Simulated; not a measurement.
# A sheet of MoS2 under strain

A free-standing layer, 3 atoms in a cell of 3.154 × 3.154 Å at 120° (1H type), 3.14 Å between its outer nuclei, the layer of the known bulk crystal. The program: PBE+D3(BJ), PAW, 420 eV, 12×12×1 mesh. It is strained by x per cent equally along both axes, atoms relaxed; y is the tensile stress along x per length. The small cell can't ripple, as a free sheet would under compression.

| x (%) | y (N/m) |
| --- | --- |
| -4.0 | -7.99 |
| -2.0 | -3.69 |
| 0.0 | 0.00 |
| 2.0 | 3.13 |
| 4.0 | 5.82 |
| 7.0 | ? |

Q: Fit y = c1 x + c2 x² to the other rows, give the stiffness, and predict the missing row.

A: Least squares on the rows shown. y = 1.722 x − 0.06794 x². The stiffness C11 + C12 is 100 c1 = 172 N/m, and the parabola would peak at x = 13 %, far outside the rows, so that is no strength. At x = 7.0 the fit asked for gives 8.72 N/m. The run gave 9.11 N/m, so the fit is 0.39 N/m too low, 2.3 % of the span of the series, against an rms of 0.03 N/m on the fitted rows. The row lies outside the fitted range. With a term in x³ added, a fit to the same known rows predicts 9.16 N/m, so most of the miss is curvature that the known rows already hold.

Wall time of the runs with 3 atoms in the input, where recorded: PBE+D3(BJ) cell relaxation, 6.8 s; PBE+D3(BJ) relaxation (5 runs), 10 to 14 s each. They ran on 2 threads of Intel Xeon 6975P-C (Granite Rapids). This isn't a like-for-like benchmark. The hosts were shared, so the times are rough. The program was a development build.
